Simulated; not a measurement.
## Calculated with an electronic-structure code: CO$_{2}$, settings compared

input.yaml:

```yaml
crystal:
  lattice:
    - [3.814703, 0.0, 0.0]
    - [0.0, 3.814703, 0.0]
    - [0.0, 0.0, 2.477476]
  atoms:
    - { symbol: C, position: [0.0, 0.0, 0.0] }
    - { symbol: C, position: [0.5, 0.5, 0.5] }
    - { symbol: O, position: [0.30604, 0.30604, 0.0] }
    - { symbol: O, position: [0.19396, 0.80604, 0.5] }
    - { symbol: O, position: [0.69396, 0.69396, 0.0] }
    - { symbol: O, position: [0.80604, 0.19396, 0.5] }
  symmetry: { tolerance: 0.0003 }
kpoints:
  mp_grid: { grid: [5, 5, 7], shift: [0, 0, 0] }
magnetization:
  spin_polarized: false
scf:
  occupations: { method: fermi_dirac }
hamiltonian:
  pseudopotentials: { kind: paw }
  xc: pbe
basis:
  ecutwfc: 420
output:
  forces: true
  stress: true
  eigenvalues: true
```

Launch command:

```bash
dft run input.yaml --threads 1 --pin off --max-ram 2560MiB --backend cpu --events-out ev --progress --plain --runs-dir out
```

Origin of the cell: a known structure type with other elements, at an estimated volume, so it need not be a known compound.

The smearing width isn't typed, so it takes its default of 0.1 eV.

Output of this run (shortened):

```
SCF iter   1: F=—  HF=-2756.604914 eV  Δρ=1.33e-2  dr2=4.00e-2
SCF iter   2: F=—  HF=-2756.596926 eV  Δρ=4.19e-3  dr2=3.22e-3  defer=5
SCF iter   3: F=—  HF=-2756.596715 eV  Δρ=5.82e-4  dr2=3.26e-5
SCF iter   4: F=—  HF=-2756.596716 eV  Δρ=8.25e-5  dr2=5.75e-7
SCF iter   5: F=-2756.596718 eV  HF=-2756.596718 eV  Δρ=1.11e-5  dr2=1.98e-8
SCF iter   6: F=-2756.596718 eV  HF=-2756.596718 eV  Δρ=1.70e-6  dr2=3.12e-10
SCF 1 converged in 6 iterations: F = -2756.596718 eV  dr2 = 3.12e-10
SCF converged after 6 iterations
Free energy (F): -2756.596718 eV
Harris-Foulkes:  -2756.596718 eV  (|F-HF|=3.88e-10)
Internal energy: -2756.594214 eV  (E = F + TS)
E sigma→0 (E₀):  -2756.595466 eV
Entropy (-TS):   -0.002504 eV (-0.417 meV/atom)
Fermi energy:    11.617007 eV
--- Per-component energies (eV) ---
  E_band       = 48.800952
  E_kinetic    = 871.258623
  E_local      = -1098.561325  (includes V_loc(G=0)·N_el)
  E_nonlocal   = 242.876474
  E_hartree    = 338.101543
  E_xc         = -386.404612
  E_vxc        = -490.264291  (∫ρ·V_xc dr)
  E_paw        = -827.939611  (= ΣΔE_a)
  E_vpaw       = -152.721561  (= ΣTr[D̂ρ^β])
  E_aug_tail   = 0.009942  (compensation charges beyond the density's cutoff)
  E_ewald      = -1895.935248
  E_smearing   = -0.002504  (= −TS)
  Σ components = -2756.596718   (vs F -2756.596718, Δ=0.00e0)
--- Forces (eV/Å), atoms counted from 1 ---
  atom   1  C      0.000000    -0.000000     0.000000
  atom   2  C      0.000000     0.000000     0.000000
  atom   3  O      0.716100     0.716100     0.000000
  atom   4  O     -0.716100     0.716100     0.000000
  atom   5  O     -0.716100    -0.716100     0.000000
  atom   6  O      0.716100    -0.716100     0.000000
  max |Σ_I F_I| component: 5.55e-16 eV/Å
--- Stress (GPa, compression-positive) ---
       17.532689       0.000000       0.000000
        0.000000      17.532689       0.000000
        0.000000       0.000000     -23.484156
  P = ⅓ Tr σ = 3.8604 GPa (38.604 kbar)
```

The same input was run again with these changes:

1. `accuracy` default → medium; `scf.occupations.method` fermi_dirac → cold; `scf.occupations.width` default → 0.1
2. `basis.ecutwfc` 420 → "350 eV"; `scf.mixing.algorithm` default → msr1; `scf.mixing.beta` default → 0.1
3. `accuracy` default → low
4. `basis.xc_grid` default → 1; `scf.occupations.method` fermi_dirac → methfessel_paxton; `scf.occupations.width` default → 0.025

```tsv
run	end	SCF iterations	P (GPa)	max force component (eV/Å)	moment (μB)	ΔE(σ→0) (meV/atom)
base	converged	6	3.86	0.716	–	0
1	converged	6	3.88	0.715	–	0.04
2	converged	6	3.25	0.720	–	64.79
3	converged	6	3.86	0.716	–	0.00
4	converged	5	4.08	0.708	–	0.05
```

Energies are compared only where functional, datasets, charge and starting cell are the same.

Not properties of the system: run 2 (too coarse or loose: `basis.ecutwfc` = "350 eV").

Caveats of the base run: no spin, though holes on the anions or broken bonds may carry moments; the k mesh is coarse if the cell is a metal.

Run 2: the cutoff lies below the datasets' advice.

The base run ran for 1.1 s of wall time on 1 CPU thread(s) of a shared host, from the program's own first density.
